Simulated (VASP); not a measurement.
Here is a VASP 6.6.1 calculation.

File INCAR:

```
PREC     = Accurate       # precision mode
ENCUT    = 520            # plane-wave cutoff, eV
EDIFF    = 1E-7           # SCF threshold, eV
ISMEAR   = 0              # smearing method
SIGMA    = 0.05           # smearing width, eV
LREAL    = F              # projectors in reciprocal space
LASPH    = T              # aspherical terms in the spheres
NELM     = 80             # most SCF steps
ALGO     = Normal         # electronic algorithm
ISIF     = 2              # what is computed and relaxed
LWAVE    = F              # write WAVECAR
LCHARG   = F              # write CHGCAR
ISPIN    = 2              # spin polarisation
MAGMOM   = -0.39 0        # initial moments
LORBIT   = 11             # projections on sites
LMAXMIX  = 4              # l up to which the mixer works
LDAU     = T              # DFT+U
LDAUTYPE = 2            
LDAUL    = 2 -1           # shell
LDAUU    = 8 0            # U, eV
LDAUJ    = 0 0          
LDAUPRINT= 1            
GGA      = CA             # functional
```

Contents of KPOINTS:

```
regular mesh
0
Gamma
  6 6 6
```

Contents of POSCAR:

```
PtS
1.0
    0.0000000000      2.8954083300      2.8954083300
    2.8954083300      0.0000000000      2.8954083300
    2.8954083300      2.8954083300      0.0000000000
Pt S
1 1
Direct
    0.0000000000      0.0000000000      0.0000000000
    0.2500000000      0.2500000000      0.2500000000
```

Potentials or basis: VASP PAW LDA potentials, release 64 (Pt, S).

Run with:

```console
$ cat potpaw_LDA.64/Pt/POTCAR potpaw_LDA.64/S/POTCAR > POTCAR
$ mpirun -np 1 vasp_std > vasp.out
```

Q: Estimate the band gap on the k mesh.

A: None (metal or under the smearing width).

Q: Estimate the net moment.

A: 0.00 μB per cell.

Eigenvalues of the final occupation matrices:
| site | spin | trace | eigenvalues |
| --- | --- | --- | --- |
| site 1 d | 1 | 4.48 | 0.86 0.86 0.86 0.95 0.95 |
| site 1 d | 2 | 4.48 | 0.86 0.86 0.86 0.95 0.95 |

Spin-orbit coupling is left out, which matters for the levels of Pt. The state reached can hang on the start; a lower one may exist.

Time and hardware: the LDA+U single point behind this (2 atoms in its input) took 11 s of wall time on one MPI rank of AMD EPYC 9R45 (Zen 5). The host was shared with other jobs, which can slow a run.
